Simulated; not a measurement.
Polymorphs of SnGe2Te3

Computed with DFT PBE, scalar-relativistic, plane waves, PAW. All cells share a 420 eV cutoff and Γ-centred k meshes spaced at most about 0.3 Å⁻¹ (2π included). No spin polarisation.

Formation energies are uncorrected and refer to the elements' standard structures at the same level. The references include grey tin.

Temperature and zero-point effects are left out. The comparison covers the computed candidates alone. Spin–orbit coupling, which can matter for Te, is left out. Kohn–Sham gaps at this level usually fall short of measured ones. The missing spin–orbit coupling can work the other way here. The reference form of Te is held partly by dispersion forces, which this level lacks.

Invented guesses were relaxed alike, and ends that match in structure were merged. ΔE counts from the first row. Coordination counts Te atoms around Ge and Sn (those within 1.25 times the shortest such distance or 1.15 times the sum of covalent radii; a plus sign parts nearer from farther groups). The ends were matched against large subsets of the Crystallography Open Database and the Materials Project, so a missing match doesn't prove that a structure is unreported.

```tsv
#	reached from	type and space group	atoms	Å³/atom	coordination	ΔE (meV/atom)	gap on mesh (eV)	in databases
1	Sn and Ge ordered on rock salt sites	P3m1 (No. 156)	6	29.7	Sn 3+3, Ge 3+3	0	0.52	no match
2	Sn and Ge ordered on rock salt sites	P-3m1 (No. 164)	6	29.0	Sn 6, Ge 6	8	0.27	no match
3	Sn and Ge ordered on rock salt sites	I4/mmm (No. 139)	6	29.2	Sn 6, Ge 6	23	0.24	no match
```

The lowest: Space group P3m1 (No. 156), trigonal, a = 4.319 Å, c = 11.049 Å. Sn is surrounded by 3 Te at 3.03 Å and 3 Te at 3.40 Å; around Ge on its first site lie 3 Te at 2.89 Å and 3 Te at 3.23 Å; Ge on its second site is surrounded by 3 Te at 2.89 Å and 3 Te at 3.22 Å; Te on its first site is surrounded by 3 Sn at 3.03 Å and 3 Ge at 3.22 Å; Te on its second site has 3 Ge at 2.89 Å and 3 Sn at 3.40 Å; 1 more site not described. Its energy over the elements is −0.147 eV/atom. Whether it is stable depends on the other phases of the system, which aren't compared here. An observed structure of this formula, if there is one, may be missing.

```
CELL_PARAMETERS angstrom
4.31895 0.00000 0.00000
-2.15947 3.74032 0.00000
0.00000 0.00000 11.04872
ATOMIC_POSITIONS crystal
Sn 0.33333 0.66667 0.33635
Ge 0.00000 0.00000 0.99507
Ge 0.66667 0.33333 0.67697
Te 0.00000 0.00000 0.49213
Te 0.66667 0.33333 0.12737
Te 0.33333 0.66667 0.80911
```

The second: Space group P-3m1 (No. 164), trigonal, a = 4.338 Å, c = 10.673 Å. Sn has 6 Te at 3.18 Å; Ge is surrounded by 6 Te at 3.02–3.03 Å; Te on a site of symmetry 3m has 3 Ge at 3.02 Å and 3 Sn at 3.18 Å; Te on a site of symmetry -3m has 6 Ge at 3.03 Å. Counting Te atoms around Ge and Sn, the first has Sn 3+3, Ge 3+3 and the second has Sn 6, Ge 6. The first is the arrangement of the second in a distorted form. Cells relaxed within their symmetry can be saddle points.

```cif
data_structure
_symmetry_space_group_name_H-M 'P-3m1'
_symmetry_Int_Tables_number 164
_cell_length_a 4.3382
_cell_length_b 4.3382
_cell_length_c 10.6728
_cell_angle_alpha 90.000
_cell_angle_beta 90.000
_cell_angle_gamma 120.000
_cell_volume 173.95
loop_
_atom_site_label
_atom_site_type_symbol
_atom_site_symmetry_multiplicity
_atom_site_Wyckoff_symbol
_atom_site_fract_x
_atom_site_fract_y
_atom_site_fract_z
_atom_site_occupancy
Sn1 Sn 1 b 0.00000 0.00000 0.50000 1
Ge1 Ge 2 d 0.66667 0.33333 0.84102 1
Te1 Te 2 d 0.33333 0.66667 0.68287 1
Te2 Te 1 a 0.00000 0.00000 0.00000 1
```

Some types were kept out of the candidates beforehand, so the set may lack a known form.
